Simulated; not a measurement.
# Relaxing zinc (omega (AlB2-type))

Level of theory: DFT, PBEsol, plane waves (420 eV) with PAW, scalar-relativistic. The PAW files were generated under PBE, with cores re-solved for the functional.

k-point mesh 8×8×12, Fermi-Dirac smearing 0.1 eV, no spin polarisation. Cell and atoms relax.

Starting structure:

```yaml
crystal:
  lattice:
    - [4.4132478742, 0.0, 0.0]
    - [-2.2066239371, 3.8219847722, 0.0]
    - [0.0, 0.0, 2.7053209469]
  atoms:
    - { symbol: Zn, position: [0.0, 0.0, 0.0] }
    - { symbol: Zn, position: [0.3333333333, 0.6666666667, 0.5] }
    - { symbol: Zn, position: [0.6666666667, 0.3333333333, 0.5] }
hamiltonian:
  xc: pbesol
  pseudopotentials:
    kind: paw
    paw:
      Zn: "pseudopotentials/Zn.paw"
basis:
  ecutwfc: 420
  fft_grid_basis: typed
kpoints:
  mp_grid: { grid: [8, 8, 12], shift: [0, 0, 0] }
magnetization:
  spin_polarized: false
scf:
  occupations: { method: fermi_dirac, width: 0.1 }
relax:
  max_steps: 60
  f_tol: 0.01
  cell: {}
```

Q: What cell does the relaxation end in?

A: P6/mmm with a = 4.352 Å, c = 2.654 Å (c/a = 0.610); 14.51 Å³ per atom against 15.21 at the start (-4.6 %).

Q: How much energy does the relaxation gain?

A: 7.7 meV per atom.

The PBEsol relaxation behind this (3 atoms in its input) took 15 s of wall time on 2 threads of Intel Xeon Platinum 8259CL (Skylake/Cascade Lake). The host was shared with other jobs. The program was a development build.
